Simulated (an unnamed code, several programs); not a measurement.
GaBSb2 as one 4-atom ordering (P-4m2) on the zincblende lattice, relaxed with PBE in the unnamed code (plane waves, PAW): space group P-4m2 (No. 115), tetragonal; a = 4.022 Å, c = 5.861 Å in the conventional setting, 23.70 Å³ an atom. Around B lie 4 Sb at 2.37 Å; around Sb lie 2 B at 2.37 Å and 2 Ga at 2.61 Å; around Ga lie 4 Sb at 2.61 Å. The cell was then scaled with its shape and fractional coordinates held, which makes it stiffer than a relaxed compression. No spin polarisation. The prototype was imposed, so other structures may be more stable.

```csv
V (Å³/atom),E (meV/atom)
22.274,19.26
22.984,4.56
23.695,0.00
25.117,15.13
```

**Question.** Pass a cubic E = c₀ + c₁u + c₂u² + c₃u³, with u = V − 23.518 Å³, through these points.

**Answer.** c₀ = 0.27, c₁ = -3.077, c₂ = 8.896, c₃ = -0.7252 (meV and Å³).

**Question.** Where is the minimum, and what bulk modulus follows?

**Answer.** dE/du = 0 at u = +0.177, so V₀ = 23.69 Å³. B = V₀ d²E/dV² = 23.69 × (2c₂ + 6c₃u) = 23.69 × 17.022 = 403 meV/Å³, and 1 meV/Å³ is 0.16022 GPa: 65 GPa. A third-order Birch-Murnaghan fit to all five points gives 23.70 Å³ and 64 GPa.

**Question.** Predict the energy and the pressure at the withheld volume, 24.406 Å³.

**Answer.** With u = +0.888: E ≈ 4.04 meV and P = −dE/dV ≈ -1.76 GPa. The run gives 3.97 meV and, from its stress, -1.75 GPa.

Timing: 5 of the runs behind this (PBE single point; inputs of 4 atoms) took 3.2 to 3.4 s of wall time each (median 3.2 s), on 2 threads of Arm Neoverse V2. Launch command: `dft run input.yaml --threads 2 --pin off --max-ram 2764MiB --backend cpu --events-out ev --progress --plain --runs-dir out`. The hosts were shared with other jobs. The unnamed code was a development build.
